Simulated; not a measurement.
These are results of DFT PBE, scalar-relativistic, plane waves, PAW, not measurements. The screen uses 420 eV, coarse Γ-centred meshes (up to 0.6 Å⁻¹ on the start cell), Gaussian smearing of 0.2 eV, tolerances of 0.08 eV/Å and 0.8 GPa and 16 steps at most, with the symmetry of each start kept. No spin polarisation. Energies are free energies per atom, good to about 0.1 eV/atom between metallic cells, end volumes are rough, and groups of ends are read at 0.1 Å.

Two trial cells of LaHfO, not yet relaxed:

A.

```xyz
6
Lattice="4.5559 0.0000 0.0000 -2.2780 3.9456 0.0000 0.0000 0.0000 7.0305" Properties=species:S:1:pos:R:3 pbc="T T T"
La    2.2780    1.3152    0.0000
La    0.0000    2.6304    0.0000
Hf    2.2780    1.3152    4.5822
Hf    2.2780    1.3152    2.4483
O     0.0000    0.0000    1.8676
O     0.0000    0.0000    5.1629
```

B.

```xyz
6
Lattice="3.7000 0.0000 0.0000 -1.8500 3.2043 0.0000 0.0000 0.0000 9.5700" Properties=species:S:1:pos:R:3 pbc="T T T"
La    0.0000    2.1362    3.2060
La    1.8500    1.0681    6.3641
Hf    0.0000    2.1362    8.4216
Hf    1.8500    1.0681    1.1484
O     1.8500    1.0681    3.9046
O     0.0000    2.1362    5.6654
```

Question: Does the order of the two change on relaxation?

Answer: As given, B is lower by 2.04 eV/atom. Relaxed, B is lower by 1.88 eV/atom, so the order holds. A goes from P-6m2 at 21.1 Å³/atom to P-6m2 at 24.8 Å³/atom and gains 0.72 eV/atom. B goes from P-3m1 at 18.9 Å³/atom to P-3m1 at 24.1 Å³/atom and gains 0.56 eV/atom. The closest pair in A goes from Hf–Hf at 2.13 Å to Hf–O and La–La at 2.48 Å. The closest pair in B goes from La–O at 2.25 Å to La–O at 2.30 Å. At the end: counting O atoms around Hf and La (those within 1.25 times the shortest such distance or 1.15 times the sum of covalent radii, 1.27 where that leaves under three; a plus sign parts nearer from farther groups; the shortest distance is added where it exceeds 1.18 times the sum of covalent radii), A has La 6 from 4.0 Å, Hf 3 and B has La 3+1, Hf 1 from 3.9 Å. The lowest end among all the guesses of this search lies 0.31 eV/atom under the better of the two.

These runs have no spin–orbit coupling, which can matter for Hf.

Of two of the runs behind this (PBE cell relaxation; inputs of 6 atoms), the shorter took 63 s of wall time and the longer 88 s, on one thread of Intel Xeon Platinum 8259CL (Skylake/Cascade Lake). Launch command: `dft run input.yaml --threads 1 --pin off --max-ram 2560MiB --backend cpu --events-out ev --progress --plain --runs-dir out`. The hosts were shared, and the program was a development build.
